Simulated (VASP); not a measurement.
# HfSiO4 (I4_1/amd) in VASP: density of states with PBE

Aim: the density of states of HfSiO4 with PBE.

Program: VASP 6.6.1. These are calculated values, not measurements. Logs are shortened: lines on timing, memory, paths and dates and some standing lists are left out, and cuts for length are marked.

## 1. The crystal as given

It takes space group I4_1/amd (No. 141, tetragonal). The conventional cell has a = 6.621 Å, b = 6.621 Å, c = 6.006 Å, α = 90.00°, β = 90.00°, γ = 90.00°. Hf (site symmetry -4m2) has 8 O at 2.13 to 2.27 Å as nearest neighbours. Si (site symmetry -4m2) is surrounded by 4 O at 1.64 Å. O (site symmetry m) has 1 Si at 1.64 Å as nearest neighbours.

The cell was built by a generator and needn't be a form met in nature.

## 2. Density of states, PBE

Contents of POSCAR:

```
HfSiO4                                  
1.0
   -3.3104463372      3.3104463372      3.0029049590
    3.3104463372     -3.3104463372      3.0029049590
    3.3104463372      3.3104463372     -3.0029049590
  Hf              Si              O             
     2     2     8
Direct
     1.0000000000000000    0.0000000000000000    1.0000000000000000
     0.7500000000000000    0.2500000000000000    0.5000000000000000
     0.5000000000000000    0.5000000000000000    1.0000000000000000
     0.2500000000000000    0.7500000000000000    0.5000000000000000
     0.1336535567273426    0.3184000055006448    0.8152535512266977
     0.5031464542739399    0.3184000055006448    0.1847464487733022
     0.2468535457260601    0.9315999944993553    0.3152535512266977
     0.6163464432726574    0.9315999944993553    0.6847464487733023
     0.6815999944993553    0.8663464432726574    0.1847464487733022
     0.6815999944993553    0.4968535457260601    0.8152535512266977
     0.0684000055006448    0.3836535567273425    0.3152535512266977
     0.0684000055006448    0.7531464542739399    0.6847464487733023
```

Contents of INCAR.step1:

```
SYSTEM = HfSiO4
PREC     = Accurate       ! precision mode
ENCUT    = 520            ! plane-wave cutoff, eV
EDIFF    = 1E-6           ! SCF threshold, eV
ISMEAR   = 0              ! smearing method
SIGMA    = 0.03           ! smearing width, eV
LREAL    = .FALSE.        ! projectors in reciprocal space
LASPH    = .TRUE.         ! aspherical terms in the spheres
NELM     = 80             ! most SCF steps
ALGO     = Fast           ! electronic algorithm
ISIF     = 2              ! what is computed and relaxed
LWAVE    = .FALSE.        ! write WAVECAR
LCHARG   = .TRUE.         ! write CHGCAR
LMAXMIX  = 4              ! l up to which the mixer works
GGA      = PE             ! functional
```

Contents of KPOINTS.step1:

```
regular mesh
0
G
  6 6 6
  0 0 0
```

Contents of INCAR.step2:

```
SYSTEM = HfSiO4
PREC     = Accurate       ! precision mode
ENCUT    = 520            ! plane-wave cutoff, eV
EDIFF    = 1E-6           ! SCF threshold, eV
ISMEAR   = -5             ! smearing method
SIGMA    = 0.03           ! smearing width, eV
LREAL    = .FALSE.        ! projectors in reciprocal space
LASPH    = .TRUE.         ! aspherical terms in the spheres
NELM     = 80             ! most SCF steps
ALGO     = Fast           ! electronic algorithm
ISIF     = 2              ! what is computed and relaxed
LWAVE    = .FALSE.        ! write WAVECAR
LCHARG   = .FALSE.        ! write CHGCAR
LMAXMIX  = 4              ! l up to which the mixer works
GGA      = PE             ! functional
LORBIT   = 11             ! projections on sites
NEDOS    = 1001           ! points of the DOS
ICHARG   = 11             ! starting density
```

Contents of KPOINTS.step2:

```
regular mesh
0
G
  9 9 9
  0 0 0
```

Potentials or basis: VASP PAW PBE potentials, release 64 (Hf_pv, Si, O).

Started as:

```
> cat potpaw_PBE.64/Hf_pv/POTCAR potpaw_PBE.64/Si/POTCAR potpaw_PBE.64/O/POTCAR > POTCAR
> cp INCAR.step1 INCAR
> cp KPOINTS.step1 KPOINTS
> mpirun -np 1 vasp_std > vasp.out
> cp INCAR.step2 INCAR
> cp KPOINTS.step2 KPOINTS
> mpirun -np 1 vasp_std > vasp.out
```

OUTCAR:

```text
SYSTEM = HfSiO4
   PREC = Accurate
   ENCUT = 520
   EDIFF = 1E-6
   ISMEAR = -5
   LREAL = .FALSE.
   LASPH = .TRUE.
   NELM = 80
   ISIF = 2
   GGA = PE
   LORBIT = 11
   ICHARG = 11

 ion  position               nearest neighbor table
   1  0.000  0.000  0.000-   7 2.13  12 2.13  11 2.13   8 2.13   6 2.27  10 2.27   9 2.27   5 2.27
                             3 3.00   3 3.00   2 3.64   2 3.64   2 3.64   2 3.64
   2  0.750  0.250  0.500-   6 2.13  10 2.13   9 2.13   5 2.13  12 2.27   7 2.27  11 2.27   8 2.27
                             4 3.00   4 3.00   1 3.64   1 3.64   1 3.64   1 3.64
   3  0.500  0.500  0.000-   5 1.64   9 1.64   6 1.64  10 1.64   1 3.00   1 3.00
   4  0.250  0.750  0.500-   8 1.64  11 1.64   7 1.64  12 1.64   2 3.00   2 3.00
   5  0.134  0.318  0.815-   3 1.64   2 2.13   1 2.27
   6  0.503  0.318  0.185-   3 1.64   2 2.13   1 2.27
   7  0.247  0.932  0.315-   4 1.64   1 2.13   2 2.27
   8  0.616  0.932  0.685-   4 1.64   1 2.13   2 2.27
   9  0.682  0.866  0.185-   3 1.64   2 2.13   1 2.27
  10  0.682  0.497  0.815-   3 1.64   2 2.13   1 2.27
  11  0.068  0.384  0.315-   4 1.64   1 2.13   2 2.27
  12  0.068  0.753  0.685-   4 1.64   1 2.13   2 2.27

  LATTYP: Found a body centered tetragonal cell.
 ALAT       =     6.6208926744
 C/A-ratio  =     0.9070997241

  Lattice vectors:

 A1 = (  -3.3104463372,   3.3104463372,   3.0029049590)
 A2 = (   3.3104463372,  -3.3104463372,   3.0029049590)
 A3 = (   3.3104463372,   3.3104463372,  -3.0029049590)

Analysis of symmetry for initial positions (statically):
=====================================================================
 Subroutine PRICEL returns:
 Original cell was already a primitive cell.

 Routine SETGRP: Setting up the symmetry group for a
 body centered tetragonal supercell.

 Subroutine GETGRP returns: Found 16 space group operations
 (whereof  8 operations were pure point group operations)
 out of a pool of 16 trial point group operations.

The static configuration has the point symmetry D_2d.
 The point group associated with its full space group is D_4h.

Analysis of symmetry for dynamics (positions and initial velocities):
=====================================================================
 Subroutine PRICEL returns:
 Original cell was already a primitive cell.

 Routine SETGRP: Setting up the symmetry group for a
 body centered tetragonal supercell.

 Subroutine GETGRP returns: Found 16 space group operations
 (whereof  8 operations were pure point group operations)
 out of a pool of 16 trial point group operations.

The dynamic configuration has the point symmetry D_2d.
 The point group associated with its full space group is D_4h.

 Subroutine INISYM returns: Found 16 space group operations
 (whereof  8 operations are pure point group operations),
 and found     1 'primitive' translations

----------------------------------------------------------------------------------------

                                     Primitive cell

  volume of cell :     131.6360

  direct lattice vectors                    reciprocal lattice vectors
    -3.310446337  3.310446337  3.002904959     0.000000000  0.151037035  0.166505436
     3.310446337 -3.310446337  3.002904959     0.151037035  0.000000000  0.166505436
     3.310446337  3.310446337 -3.002904959     0.151037035  0.151037035  0.000000000

  length of vectors
     5.561973399  5.561973399  5.561973399     0.224802683  0.224802683  0.213598624

  position of ions in fractional coordinates (direct lattice)
     0.000000000  0.000000000  0.000000000
     0.750000000  0.250000000  0.500000000
     0.500000000  0.500000000  0.000000000
     0.250000000  0.750000000  0.500000000
     0.133653557  0.318400006  0.815253551
     0.503146454  0.318400006  0.184746449
     0.246853546  0.931599994  0.315253551
     0.616346443  0.931599994  0.684746449
     0.681599994  0.866346443  0.184746449
     0.681599994  0.496853546  0.815253551
     0.068400006  0.383653557  0.315253551
     0.068400006  0.753146454  0.684746449

  ion indices of the primitive-cell ions
   primitive index   ion index
                 1           1
                 2           2
                 3           3
                 4           4
                 5           5
[... 30 lines left out ...]

 Subroutine IBZKPT returns following result:
 ===========================================

 Found     75 irreducible k-points:

 Following reciprocal coordinates:
            Coordinates               Weight
  0.000000  0.000000  0.000000      1.000000
  0.111111  0.000000  0.000000      8.000000
  0.222222 -0.000000  0.000000      8.000000
  0.333333  0.000000  0.000000      8.000000
  0.444444 -0.000000  0.000000      8.000000
  0.111111  0.111111  0.000000      8.000000
[... 16 lines left out ...]
 -0.333333  0.333333  0.000000      4.000000
  0.444444  0.444444  0.000000      8.000000
 [... further k-points ...]
   k-points           NKPTS =     75   k-points in BZ     NKDIM =     75   number of bands    NBANDS=     45
   number of dos      NEDOS =   1001   number of ions     NIONS =     12
   total plane-waves  NPLWV =  74088
   dimension x,y,z NGX =    42 NGY =   42 NGZ =   42
   dimension x,y,z NGXF=    84 NGYF=   84 NGZF=   84
   ions per type =               2   2   8
   NGX,Y,Z   is equivalent  to a cutoff of  12.55, 12.55, 12.55 a.u.
   NGXF,Y,Z  is equivalent  to a cutoff of  25.11, 25.11, 25.11 a.u.
 SYSTEM =  HfSiO4
   PREC   = accura    normal or accurate (medium, high low for compatibility)
   ISTART =      0    job   : 0-new  1-cont  2-samecut
   ICHARG =     11    charge: 1-file 2-atom 10-const
   ISPIN  =      1    spin polarized calculation?
   LNONCOLLINEAR =      F non collinear calculations
   LSORBIT =      F    spin-orbit coupling
   LASPH  =      T    aspherical Exc in radial PAW
   ENCUT  =  520.0 eV  38.22 Ry    6.18 a.u.  10.34 10.34 10.34*2*pi/ulx,y,z
   NELM   =     80;   NELMIN=  2; NELMDL=  0     # of ELM steps
   EDIFF  = 0.1E-05   stopping-criterion for ELM
   LREAL  =      F    real-space projection
   EDIFFG = 0.1E-04   stopping-criterion for IOM
   NSW    =      0    number of steps for IOM
   IBRION =     -1    ionic relax: 0-MD 1-quasi-New 2-CG
   NFREE  =      0    steps in history (QN), initial steepest desc. (CG)
   ISIF   =      2    stress and relaxation
   ISYM   =      2    0-nonsym 1-usesym 2-fastsym
   POTIM  = 0.5000    time-step for ionic-motion
   TEBEG  =    0.0;   TEEND  =   0.0 temperature during run
   PSTRESS=    0.0 pullay stress
   NELECT =      76.0000    total number of electrons
   NUPDOWN=      -1.0000    fix difference up-down
   EMIN   =  10.00;   EMAX   =-10.00  energy-range for DOS
   EFERMI =   0.00;   METHOD = LEGACY
   ISMEAR =    -5;   SIGMA  =   0.03  broadening in eV -4-tet -1-fermi 0-gaus
   EFERMI_NEDOS =   21; number of points for ismear=-14 and -15
   IALGO  =     68    algorithm
   IMIX   =      4    mixing-type and parameters
     AMIX     =   0.40;   BMIX     =  1.00
     AMIX_MAG =   1.60;   BMIX_MAG =  1.00
  volume/ion in A,a.u.               =      10.97        74.03
  Fermi-wavevector in a.u.,A,eV,Ry     =   1.363184  2.576044 25.283305  1.858271
  Thomas-Fermi vector in A             =   2.489609
   LORBIT       =     11    0 simple, 1 ext, 2 COOP (PROOUT), +10 PAW based schemes
   GGA     = PE    functional components
   LHFCALC =     F    Hartree Fock is set to
   AEXX    =    0.0000 exact exchange contribution
   IVDW    =     0    specifies the selected vdW correction
   LEPSILON=     F    determine dielectric tensor
   LRPA    =     F    only Hartree local field effects (RPA)
 non-spin polarized calculation
 RMM-DIIS sequential band-by-band and
 Fermi weights with tetrahedron method with Bloechl corrections
  energy-cutoff  :      520.00
  volume of cell :      131.64
 maximum number of plane-waves:      3579
 NGX is ok and might be reduce to    42

 number of electron      76.0000013 magnetization

 Free energy of the ion-electron system (eV)
  ---------------------------------------------------
  ext. energy  EPLUGINS =         0.00000000
  ---------------------------------------------------
  free energy    TOTEN  =      -108.66603826 eV

  energy without entropy =     -108.66603826  energy(sigma->0) =     -108.66603826

 E-fermi :   3.1396     XC(G=0): -10.9861

 val. band max:        3.1290585712   @ k =   0.0000   0.0000   0.0000
 cond. band min:       8.4484210855   @ k =   0.2222   0.2222   0.2222
 fundamental gap:      5.3193625143
 Fermi energy:         3.1396201260

 k-point     1 :       0.0000    0.0000    0.0000
  band No.  band energies     occupation
      1     -26.2684      2.00000
      2     -26.2684      2.00000
      3     -26.2030      2.00000
      4     -26.1932      2.00000
      5     -26.1048      2.00000
      6     -26.1048      2.00000
[... 1141 lines left out ...]
     44       9.7043      0.00000
     45      10.8880      0.00000

 [... further k-points ...]

------------------------ aborting loop because EDIFF is reached ----------------------------------------

  FORCE on cell =-STRESS in cart. coord.  units (eV):
  Direction    XX          YY          ZZ          XY          YZ          ZX
  --------------------------------------------------------------------------------------
  -------------------------------------------------------------------------------------
  Total       -0.0070572     -0.0070572     -0.0031889      0.0000000     -0.0000000      0.0000000
  in kB       -0.0858955     -0.0858955     -0.0388124      0.0000000     -0.0000000      0.0000000
  external PRESSURE =      -0.0702011 kB  Pullay stress =       0.0000000 kB

 VOLUME and BASIS-vectors are now :
 -----------------------------------------------------------------------------
  energy-cutoff  :      520.00
  volume of cell :      131.64
      direct lattice vectors                 reciprocal lattice vectors
    -3.310446337  3.310446337  3.002904959     0.000000000  0.151037035  0.166505436
     3.310446337 -3.310446337  3.002904959     0.151037035  0.000000000  0.166505436
     3.310446337  3.310446337 -3.002904959     0.151037035  0.151037035  0.000000000

 POSITION                                       TOTAL-FORCE (eV/Angst)
 -----------------------------------------------------------------------------------
      0.00000      0.00000      0.00000         0.000000      0.000000      0.000000
      0.00000      3.31045      1.50145         0.000000      0.000000      0.000000
      0.00000      0.00000      3.00290         0.000000      0.000000      0.000000
      3.31045      0.00000      1.50145         0.000000      0.000000      0.000000
      3.31045      2.08726     -1.09066         0.000000      0.001832     -0.003046
      0.00000      1.22319      1.91225         0.000000     -0.001832     -0.003046
      3.31045     -1.22319      2.59211         0.000000      0.001832      0.003046
      3.31045      1.22319      2.59211         0.000000     -0.001832      0.003046
      1.22319      0.00000      4.09356        -0.001832      0.000000      0.003046
      2.08726      3.31045      1.09066         0.001832      0.000000      0.003046
      2.08726     -0.00000      0.41080         0.001832      0.000000     -0.003046
      4.53363      0.00000      0.41080        -0.001832      0.000000     -0.003046
 -----------------------------------------------------------------------------------
    total drift:                               -0.000000     -0.000000      0.000000

  FREE ENERGIE OF THE ION-ELECTRON SYSTEM (eV)
  ---------------------------------------------------
  free  energy   TOTEN  =      -108.6660382556 eV

  energy  without entropy=     -108.6660382556  energy(sigma->0) =     -108.66603826

 total charge

# of ion       s       p       d       tot
------------------------------------------
    1        0.285   6.571   1.343   8.199
    2        0.285   6.571   1.343   8.199
    3        0.663   0.995   0.000   1.658
    4        0.663   0.995   0.000   1.658
    5        1.556   3.607   0.000   5.162
    6        1.556   3.607   0.000   5.162
    7        1.556   3.607   0.000   5.162
    8        1.556   3.607   0.000   5.162
    9        1.556   3.607   0.000   5.162
   10        1.556   3.607   0.000   5.162
   11        1.556   3.607   0.000   5.162
   12        1.556   3.607   0.000   5.162
--------------------------------------------------
tot         14.342  43.985   2.686  61.013
```

Wall time 9.1 min (1 thread of Intel Xeon 6975P-C (Granite Rapids), shared host); peak memory 0.48 GiB.

What came out:

```
Valence electrons inside the program's atomic spheres : Hf 8.20; Si 1.66; O 5.16
```

Levels at points of the mesh, in eV from the valence-band top:
| k point | band 34 | band 35 | band 36 | band 37 | band 38 | band 39 | band 40 | band 41 | band 42 | band 43 |
| --- | --- | --- | --- | --- | --- | --- | --- | --- | --- | --- |
| (0.00, 0.00, 0.00) | -0.68 | -0.58 | -0.58 | -0.53 | 0.00 | 5.69 | 6.01 | 6.01 | 6.11 | 6.11 |

States per cell in windows of 1 eV (zero at the valence-band top; states under -8 eV left out):
```csv
from (eV),total,Hf1_d,Hf2_d,O5_p,O6_p,O7_p,O8_p
-8.0,0.71,0.02,0.02,0.04,0.04,0.04,0.04
-7.0,2.56,0.07,0.07,0.15,0.15,0.15,0.15
-6.0,4.31,0.13,0.13,0.27,0.27,0.27,0.27
-5.0,5.74,0.19,0.19,0.38,0.38,0.38,0.38
-4.0,7.96,0.24,0.24,0.54,0.54,0.54,0.54
-3.0,8.83,0.33,0.33,0.67,0.67,0.67,0.67
-2.0,9.58,0.18,0.18,0.79,0.79,0.79,0.79
-1.0,8.84,0.08,0.08,0.79,0.79,0.79,0.79
0.0,0.00,0.00,0.00,0.00,0.00,0.00,0.00
1.0,0.00,0.00,0.00,0.00,0.00,0.00,0.00
2.0,0.00,0.00,0.00,0.00,0.00,0.00,0.00
3.0,0.00,0.00,0.00,0.00,0.00,0.00,0.00
4.0,0.00,0.00,0.00,0.00,0.00,0.00,0.00
5.0,3.78,1.27,1.27,0.04,0.04,0.04,0.04
6.0,6.98,2.26,2.26,0.07,0.07,0.07,0.07
7.0,3.43,0.93,0.93,0.05,0.05,0.05,0.05
```
